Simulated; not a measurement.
**O started at a second open point in wurtzite AlN, 97 atoms, charge 0**

All numbers come from an electronic-structure code (PAW, plane waves, no spin–orbit coupling) at the single k point (¼, ¼, ¼) without its symmetry partners. The atoms were relaxed with PBEsol in a fixed cell; other functionals are single points on those atoms unless said otherwise. The valence top and gap of the host come from its small cell on a dense mesh, with the band extrema sought between the mesh points, lined up by the mean potential, PBEsol gap 4.09 eV, HSE06 gap 5.54 eV.

Relaxed structure:

```
Al N O
1.0
     9.34145    0.00000    0.00000
     0.00000   10.78657    0.00000
     0.00000    0.00000    9.96706
Al N O
48 48 1
Direct
  0.16680 0.08240 0.24907
  0.16698 0.08214 0.74984
  0.99976 0.33280 0.25008
  0.00030 0.33340 0.74879
  0.50014 0.08234 0.24993
  0.50085 0.08302 0.74934
  0.33336 0.33140 0.24824
  0.33149 0.33039 0.74992
  0.16590 0.58250 0.24679
  0.17037 0.58183 0.74889
  0.00110 0.83300 0.24989
  0.00209 0.83312 0.74974
  0.83384 0.08378 0.24921
  0.83510 0.08479 0.75016
  0.66515 0.33293 0.24785
  0.66712 0.33234 0.74922
  0.49729 0.58043 0.23435
  0.50811 0.58356 0.73641
  0.33373 0.83172 0.24788
  0.33575 0.83280 0.74863
  0.83398 0.58333 0.24837
  0.84200 0.58209 0.75648
  0.66766 0.83208 0.24894
  0.67128 0.83884 0.75668
  0.00056 0.16775 0.49943
  0.00113 0.16651 0.99946
  0.33197 0.16249 0.49962
  0.33365 0.16550 0.99940
  0.16595 0.41495 0.49769
  0.16701 0.41571 0.99911
  0.00380 0.66664 0.49961
  0.00283 0.66659 0.00027
  0.66624 0.16733 0.49884
  0.66724 0.16611 0.99962
  0.49390 0.40931 0.50137
  0.50020 0.41529 0.99260
  0.31933 0.66832 0.49804
  0.33509 0.66586 0.99374
  0.16729 0.91682 0.49965
  0.16793 0.91583 0.99919
  0.83122 0.41831 0.49913
  0.83426 0.41502 0.00102
  0.70330 0.68329 0.51763
  0.66831 0.66620 0.99588
  0.50161 0.91532 0.50028
  0.50046 0.91690 0.00102
  0.83711 0.92204 0.49978
  0.83587 0.91734 0.00180
  0.00061 0.16639 0.19021
  0.00140 0.16694 0.69032
  0.33357 0.16458 0.18985
  0.33322 0.16390 0.69036
  0.16645 0.41561 0.18994
  0.16699 0.41584 0.68891
  0.00024 0.66723 0.18982
  0.00478 0.66651 0.69056
  0.66670 0.16569 0.19047
  0.66789 0.16595 0.68980
  0.49933 0.41304 0.18287
  0.49756 0.41059 0.69332
  0.33092 0.66653 0.18398
  0.33501 0.66649 0.68750
  0.16737 0.91585 0.19011
  0.16860 0.91589 0.69016
  0.83305 0.41592 0.19167
  0.83332 0.41759 0.69043
  0.66612 0.66539 0.18977
  0.68402 0.67435 0.70623
  0.50057 0.91555 0.19180
  0.50309 0.91584 0.69101
  0.83466 0.91658 0.19217
  0.83686 0.91901 0.69064
  0.16499 0.08154 0.43988
  0.16693 0.08224 0.94049
  0.99777 0.33340 0.44054
  0.00047 0.33273 0.93991
  0.50049 0.08161 0.44087
  0.50074 0.08289 0.94034
  0.32888 0.32579 0.43929
  0.33180 0.33129 0.93976
  0.16045 0.58132 0.43707
  0.16781 0.58209 0.93888
  0.00068 0.83357 0.44134
  0.00103 0.83293 0.94046
  0.83380 0.08603 0.43978
  0.83445 0.08328 0.94100
  0.66398 0.33436 0.43901
  0.66877 0.33201 0.93947
  0.45303 0.56542 0.41752
  0.50233 0.58296 0.93447
  0.33392 0.83305 0.43954
  0.33489 0.83350 0.93907
  0.84075 0.58473 0.43882
  0.83735 0.58155 0.94520
  0.67102 0.83615 0.44077
  0.66846 0.83566 0.94563
  0.55943 0.58254 0.52464
```

Chemical potentials μ are those of reference phases of the elements at zero temperature by the same functional (the usual solids, diamond for C, grey Sn, and the molecules H2, N2, O2, F2, Cl2, Br2 and S8).

```
functional  E(defect) − E(host) − Σ nμ + q·E_VBM (eV)  monopole (eV)  alignment (eV)  formation energy at E_F = VBM (eV)  moment (μB)             wall time, shared host
    PBEsol                                       1.42           0.00            0.00                                1.42  0 (no spin)  100 s on NVIDIA H100 (relaxation)
     HSE06                                       1.67           0.00            0.00                                1.67  0 (no spin)                64 s on NVIDIA H100
```

HSE06 one-electron levels near the gap (the ten most localised at most), from the host's valence top:

| level (eV) | spin | filling | atoms sharing it | element of the atom with most weight |
| --- | --- | --- | --- | --- |
| -0.24 | both | 2.00 | 57.0 | spread |
| -0.11 | both | 2.00 | 14.9 | N |
| 0.01 | both | 2.00 | 7.9 | N |

All elements are taken at their own reference at once; growth conditions shift these energies, within the limits that competing phases set.

One k point and a cell of this size can leave errors of several tenths of an eV in such numbers.
